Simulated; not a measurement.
Input

```yaml
crystal:
  lattice:
    - [2.6252514103, 0.0, 0.0]
    - [-1.3126257052, 2.2735344127, 0.0]
    - [0.0, 0.0, 4.5982227962]
  atoms:
    - { symbol: Si, position: [0.3333333333, 0.6666666667, 0.25] }
    - { symbol: Si, position: [0.6666666667, 0.3333333333, 0.75] }
hamiltonian:
  xc: r2scan
  pseudopotentials:
    kind: paw
    paw:
      Si: "pseudopotentials/Si.paw"
basis:
  ecutwfc: 500
  fft_grid_basis: typed
kpoints:
  mp_grid: { grid: [7, 7, 4], shift: [0, 0, 0] }
magnetization:
  spin_polarized: false
scf:
  occupations: { method: fermi_dirac, width: 0.1 }
```

and its output:

```
Engine: dft, x86_64-unknown-linux-gnu
Pseudopotentials: kind: paw
Pseudopotential: Si, paw, valence charge 4, recommended cutoff 500 eV (meta_gga) 
Functional definition: r2SCAN
  parameter k0 = 0.174
  parameter k1 = 0.065
  parameter a1 = 4.9479
  exchange = r2scan_x(k0 = k0, k1 = k1, a1 = a1)
  correlation = r2scan_c
Crystal: 2 atoms, lattice volume = 27.445 Å³
Basis set: ecut = 500 eV, 713 PW (Γ), exchange–correlation on 80×80×144 points (64 copies of the dense FFT grid, shifted against one another)
Bands: 8, of which v1, the nominal top of the filled ones, is band 4 counted from 1 (3 counted from 0)
Symmetry: 24 space group operations
Space group: P63/mmc (ITA 194), of the structure as read, at distance tolerance 3.0e-5 Å
k-points: 24 of 196
Non-local potential: Si, projectors of the file, l = 0: 2, l = 1: 2, l = 2: 2
PAW form: soft (Blöchl's): semilocal exchange-correlation on the pseudo side does not see the compensation charge
PAW frozen core: Si, regenerated for the run's functional (the file was generated under x = pbe(κ = 0.804, μ = 0.2195149727645171), c = pbe(β = 0.06672455060314922))
PAW one-centre angular grid: Si, 302 points (default); XC on 160 Gauss nodes
Initial density: superposition of atomic densities (neutral atoms: chi_scale 0, normalization atom), corrected by the library's trained network
Initial wavefunctions: pseudopotential atomic-orbital guess
Functional: x = r2scan, c = r2scan; τ floored in thin density (d = 2e-4 eV/Å³)
SCF iter   1: F=—  HF=-1276.689532 eV  |F-HF|=—  |Δ(HF+E_count)|=         —  Δρ=7.01e-3  dr2=1.17e-2  dr2_τ=1.01e-2  ethr=1.77e-3  ⟨swp⟩=5.0  Hψ=1537  notcnv=0
SCF iter   2: F=—  HF=-1276.713499 eV  |F-HF|=—  |Δ(HF+E_count)|=   2.40e-2  Δρ=5.21e-3  dr2=6.39e-3  dr2_τ=9.30e-6  ethr=1.46e-4  ⟨swp⟩=2.1  Hψ=570  notcnv=0  defer=4
SCF iter   3: F=—  HF=-1276.712865 eV  |F-HF|=—  |Δ(HF+E_count)|=   6.33e-4  Δρ=4.44e-4  dr2=3.81e-5  dr2_τ=4.97e-6  ethr=7.98e-5  ⟨swp⟩=2.4  Hψ=276  notcnv=0  defer=4
SCF iter   4: F=—  HF=-1276.712979 eV  |F-HF|=—  |Δ(HF+E_count)|=   1.13e-4  Δρ=2.51e-4  dr2=1.21e-5  dr2_τ=1.99e-7  ethr=4.77e-7  ⟨swp⟩=2.0  Hψ=287  notcnv=0  defer=4
SCF iter   5: F=—  HF=-1276.713018 eV  |F-HF|=—  |Δ(HF+E_count)|=   3.95e-5  Δρ=3.71e-5  dr2=2.26e-7  dr2_τ=1.86e-9  ethr=1.52e-7  ⟨swp⟩=2.0  Hψ=289  notcnv=0  defer=4
SCF iter   6: F=-1276.713019 eV  HF=-1276.713019 eV  |F-HF|=3.22e-8  |Δ(HF+E_count)|=   8.31e-7  Δρ=7.43e-6  dr2=1.38e-8  dr2_τ=5.59e-11  ethr=1.25e-9  ⟨swp⟩=2.9  Hψ=428  notcnv=0
SCF 1 converged in 6 iterations: F = -1276.713019 eV  dr2 = 1.38e-8
SCF converged after 6 iterations
Free energy (F): -1276.713019 eV
Harris-Foulkes:  -1276.713019 eV  (|F-HF|=3.22e-8)
Internal energy: -1276.666805 eV  (E = F + TS)
E sigma→0 (E₀):  -1276.689912 eV
Entropy (-TS):   -0.046214 eV (-23.107 meV/atom)
Fermi energy:    11.824480 eV
--- Per-component energies (eV) ---
  E_band       = 41.990951
  E_kinetic    = 84.399054
  E_local      = 10.801130  (includes V_loc(G=0)·N_el)
  E_nonlocal   = 48.279672
  E_hartree    = 0.734289
  E_xc         = -105.080783
  E_vxc        = -103.573581  (∫ρ·V_xc dr)
  E_paw        = -1037.906814  (= ΣΔE_a)
  E_vpaw       = -3.958384  (= ΣTr[D̂ρ^β])
  E_aug_tail   = 0.000010  (compensation charges beyond the density's cutoff)
  E_vtau       = 4.574277  (kinetic-family band-sum trace: ∫τ·v_τ [+ j·A + Jᵃ·Aᵃ] dr)
  E_ewald      = -277.740497
  E_core_change = -0.152866  (= ΣΔE_core)
  E_smearing   = -0.046214  (= −TS)
  E_closure    = -0.000000  (closes the sum)
  Σ components = -1276.713019   (vs F -1276.713019, Δ=0.00e0)
```

Command:

```sh
dft run input.yaml --threads 4 --pin off --max-ram 8192MiB --backend cpu --events-out ev --progress --plain --runs-dir out
```

On 4 threads of Intel(R) Xeon(R) Platinum 8175M CPU @ 2.50GHz (Skylake/Cascade Lake) (shared host) this took about 0.58 s of wall time and 1.5 s of CPU time, with 0.35 GiB at the peak.
